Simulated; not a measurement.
A plane-wave run on CaNbS$_{2}$

The input, for the program (plane waves, PAW):

```yaml
crystal:
  lattice:
    - [1.976264, 3.152341, -0.046178]
    - [-1.743113, 3.01773, -0.025419]
    - [-0.080392, -0.160084, 13.640745]
  atoms:
    - { symbol: S, position: [0.38723, 0.300198, 0.127003] }
    - { symbol: S, position: [0.674986, 0.690485, 0.619531] }
    - { symbol: S, position: [0.344193, 0.357667, 0.370231] }
    - { symbol: S, position: [0.63133, 0.661359, 0.871869] }
    - { symbol: Ca, position: [0.005318, 0.998086, 0.004785] }
    - { symbol: Ca, position: [0.033971, 0.954327, 0.507017] }
    - { symbol: Nb, position: [0.01874, 0.005429, 0.248562], spin: 1, spin_axis: [-0.00589, -0.01173, 0.99991] }
    - { symbol: Nb, position: [0.979918, 0.032596, 0.739163], spin: -1, spin_axis: [-0.00589, -0.01173, 0.99991] }
kpoints:
  mp_grid: { grid: [6, 6, 2], shift: [0.0, 0.5, 0.0] }
magnetization:
  noncollinear: true
  spin_orbit: true
scf:
  occupations: { method: gaussian, width: 0.0401 }
  lower_state_search: "off"
  max_iter: 200
hamiltonian:
  pseudopotentials: { kind: paw_fr }
  xc: pbe
  hubbard:
    sites: [{ species: Nb, l: d, u_eff: 3.28 }]
    projectors: all-electron-ortho-atomic
basis:
  ecutwfc: 420
  fft_grid_basis: typed
output:
  forces: true
  stress: true
  eigenvalues: true
  bader: true
  populations: true
  elf: true
  write_potential: true
  volumetric_format: npy
  dos:
    e_range: [-12, 8]
    de: 0.05
    projected: { site_lists: { Ca: [Ca], Nb: [Nb], S: [S] } }
    method: { smearing: { sigma: 0.1, scheme: gaussian } }
checkpoint:
  read: saved_state
```

The run starts from an earlier solution of this cell. Magnetic state (reached from a saved solution, and it need not be the lowest): Nb7 along (0.04, 0.02, 1.00), Nb8 along (-0.06, 0.11, -0.99).

Excerpt of what it printed:

```
SCF iter   1: F=—  Δρ=2.05e-3  dr2=5.57e-4  dr2_m=1.51e-3  |M|=9.44e-2 ∫|m|=2.87e0 μB mc-row=0.0e0
SCF iter   2: F=—  Δρ=1.44e-3  dr2=2.55e-4  dr2_m=7.52e-4  |M|=9.44e-2 ∫|m|=2.87e0 μB mc-row=0.0e0
SCF iter   3: F=—  Δρ=1.02e-3  dr2=1.70e-5  dr2_m=3.77e-4  |M|=9.44e-2 ∫|m|=2.87e0 μB mc-row=0.0e0
SCF iter   4: F=—  Δρ=7.23e-4  dr2=3.00e-6  dr2_m=1.88e-4  |M|=9.45e-2 ∫|m|=2.87e0 μB mc-row=0.0e0
SCF iter   5: F=—  Δρ=5.11e-4  dr2=1.38e-6  dr2_m=9.39e-5  |M|=9.46e-2 ∫|m|=2.87e0 μB mc-row=0.0e0
SCF iter   6: F=—  Δρ=3.61e-4  dr2=1.32e-7  dr2_m=4.70e-5  |M|=9.47e-2 ∫|m|=2.87e0 μB mc-row=0.0e0
SCF iter   7: F=—  Δρ=2.56e-4  dr2=1.06e-7  dr2_m=2.36e-5  |M|=9.48e-2 ∫|m|=2.87e0 μB mc-row=0.0e0
SCF iter   8: F=—  Δρ=1.82e-4  dr2=1.02e-7  dr2_m=1.19e-5  |M|=9.49e-2 ∫|m|=2.87e0 μB mc-row=0.0e0
SCF iter   9: F=—  Δρ=1.29e-4  dr2=8.65e-9  dr2_m=6.04e-6  |M|=9.50e-2 ∫|m|=2.87e0 μB mc-row=0.0e0
SCF iter  10: F=—  Δρ=9.29e-5  dr2=3.66e-8  dr2_m=3.13e-6  |M|=9.50e-2 ∫|m|=2.87e0 μB mc-row=0.0e0
…
SCF iter  25: F=-16351.0047 eV  Δρ=3.80e-6  dr2=1.10e-9  dr2_m=8.34e-9  |M|=1.10e-1 ∫|m|=2.87e0 μB mc-row=0.0e0
SCF iter  26: F=-16351.0047 eV  Δρ=3.50e-6  dr2=5.48e-10  dr2_m=7.27e-9  |M|=1.11e-1 ∫|m|=2.87e0 μB mc-row=0.0e0
SCF iter  27: F=-16351.0047 eV  Δρ=3.35e-6  dr2=6.25e-10  dr2_m=6.61e-9  |M|=1.12e-1 ∫|m|=2.87e0 μB mc-row=0.0e0
SCF iter  28: F=-16351.0047 eV  Δρ=3.08e-6  dr2=6.24e-10  dr2_m=5.62e-9  |M|=1.13e-1 ∫|m|=2.87e0 μB mc-row=0.0e0
SCF iter  29: F=-16351.0047 eV  Δρ=2.77e-6  dr2=3.54e-10  dr2_m=4.54e-9  |M|=1.16e-1 ∫|m|=2.87e0 μB mc-row=0.0e0
SCF iter  30: F=-16351.0047 eV  Δρ=2.69e-6  dr2=1.71e-10  dr2_m=4.23e-9  |M|=1.16e-1 ∫|m|=2.87e0 μB mc-row=0.0e0
SCF iter  31: F=-16351.0047 eV  Δρ=2.43e-6  dr2=4.18e-10  dr2_m=3.48e-9  |M|=1.20e-1 ∫|m|=2.87e0 μB mc-row=0.0e0
SCF iter  32: F=-16351.0047 eV  Δρ=2.28e-6  dr2=2.74e-10  dr2_m=3.09e-9  |M|=1.22e-1 ∫|m|=2.87e0 μB mc-row=0.0e0
SCF iter  33: F=-16351.0047 eV  Δρ=2.19e-6  dr2=3.36e-10  dr2_m=2.82e-9  |M|=1.22e-1 ∫|m|=2.87e0 μB mc-row=0.0e0
SCF iter  34: F=-16351.0047 eV  Δρ=2.01e-6  dr2=4.12e-10  dr2_m=2.41e-9  |M|=1.23e-1 ∫|m|=2.87e0 μB mc-row=0.0e0
site 0: m = (-0.0004, +0.0003, +0.0063) μB, |m| = 0.0064 μB  (R = 1.08 Å)
  site 1: m = (-0.0005, -0.0003, -0.0104) μB, |m| = 0.0104 μB  (R = 1.03 Å)
  site 2: m = (+0.0011, -0.0006, +0.0126) μB, |m| = 0.0127 μB  (R = 1.07 Å)
  site 3: m = (-0.0001, +0.0009, -0.0034) μB, |m| = 0.0035 μB  (R = 1.10 Å)
  site 4: m = (-0.0001, +0.0011, +0.0090) μB, |m| = 0.0091 μB  (R = 1.10 Å)
  site 5: m = (+0.0001, +0.0007, -0.0053) μB, |m| = 0.0054 μB  (R = 1.03 Å)
  site 6: m = (+0.0240, +0.0106, +0.6341) μB, |m| = 0.6346 μB  (R = 1.07 Å)
  site 7: m = (-0.0352, +0.0656, -0.6217) μB, |m| = 0.6262 μB  (R = 1.05 Å)
Free energy (F): -16351.0047 eV
Harris-Foulkes:  -16351.0047 eV  (|F-HF|=9.82e-9)
Internal energy: -16351.0047 eV  (E = F + TS)
E sigma→0 (E₀):  -16351.0047 eV
Entropy (-TS):    0.0000 eV (-0.000 meV/atom)
Fermi energy:    11.4669 eV
--- Forces (eV/Å), atoms counted from 1 ---
  atom   1  S     -0.4995    -0.0081     0.7949
  atom   2  S     -0.0360    -0.8161     1.4258
  atom   3  S      0.6977    -0.2451    -0.4012
  atom   4  S     -0.1547     0.3809    -0.9290
  atom   5  Ca     0.1864    -0.1526    -0.7997
  atom   6  Ca    -0.7285     0.7626    -1.8924
  atom   7  Nb     0.0803     0.0162     0.3086
  atom   8  Nb     0.4544     0.0622     1.4931
--- Stress (GPa, compression-positive) ---
        3.8239      -1.8133       0.3260
       -1.8133       7.3002       0.6132
        0.3260       0.6132       3.6373
  P = ⅓ Tr σ = 4.9205 GPa (49.205 kbar)
--- Bader charges: 8 sites ---
  site symbol  charge [e]  shift [e]  m_x [muB]  m_y [muB]  m_z [muB]
     0      S     -1.3213     0.0005     0.0019     0.0014     0.0564
     1      S     -1.3201     0.0010    -0.0026     0.0070    -0.0576
     2      S     -1.2934     0.0005     0.0018     0.0006     0.0528
     3      S     -1.2989     0.0001    -0.0026     0.0047    -0.0405
     4     Ca      1.3742     0.0001    -0.0002     0.0018     0.0134
     5     Ca      1.3445     0.0004     0.0001     0.0010    -0.0085
     6     Nb      1.2673     0.0009     0.0298     0.0145     0.8036
     7     Nb      1.2478     0.0008    -0.0462     0.0909    -0.8184
```

Origin: a cell with some sites substituted, so it need not be a known compound. Caveats: the SCF threshold is loose for a stress; atoms or cell far from equilibrium.

Run time: the run behind this (8 atoms in its input) took 24 min of wall time on 4 threads (processor not recorded). The program was a development build.
